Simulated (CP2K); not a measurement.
**NbW under changes of volume**

One of the cells (19.235 Å³/atom); the others are scaled copies at fixed shape and fractional positions:

```
Nb W
1.0
     3.78916    0.00000    0.00000
     1.89458    3.28151    0.00000
     1.89458    1.09384    3.09384
Nb W
1 1
Direct
  0.00000 0.00000 0.00000
  0.50000 0.50000 0.50000
```

The cell was built by a generator and needn't be a form met in nature.

| Item | Value |
| --- | --- |
| Program | CP2K 2026.2 |
| Functional | PBE |
| Potentials or basis | POTENTIAL_UZH Nb GTH-PBE-q13, W GTH-PBE-q14; TZVP-MOLOPT-PBE-GTH basis |
| Density cutoff | 6123 eV |
| k mesh | 9 × 9 × 9 |
| Occupations | fermi-dirac, width 0.05 eV |
| Spin | no spin polarisation |

| volume (Å³/atom) | energy over the lowest point (meV/atom) | pressure (GPa) |
| --- | --- | --- |
| 18.081 | ? | ? |
| 18.465 | 18.03 | 7.7 |
| 18.850 | 4.47 | 3.8 |
| 19.235 | 0.00 | 0.2 |
| 19.619 | 3.70 | -3.0 |
| 20.004 | 14.75 | -6.0 |
| 20.389 | 32.42 | -8.6 |

What does the run at 18.081 Å³/atom give?

Energy over the lowest point 41.69 meV/atom; pressure 12.2 GPa.

Worked out: A Birch-Murnaghan fit of order 3 (a polynomial in V^(-2/3)) to the other rows has its minimum at 19.25 Å³/atom with B0 = V·E''(V) = 169 GPa and B' = 4.3. It gives 41.64 meV/atom at 18.081 Å³/atom, against the run's 41.69, and -dE/dV = 12.1 GPa, against 12.2.

Energies are extrapolated to zero smearing.

Caveats: the basis of atomic orbitals isn't converged, which shifts pressures, moduli and gaps.

Run times: 7 timed runs behind this (PBE single point; inputs of 2 atoms) needed 77 s to 2.2 min of wall time each (median 1.9 min), on one thread of AMD EPYC 9R45 (Zen 5). Launch command: `OMP_NUM_THREADS=1 cp2k.psmp -i nbw_eos.inp -o nbw_eos.out`. The hosts were shared, so the times are rough.
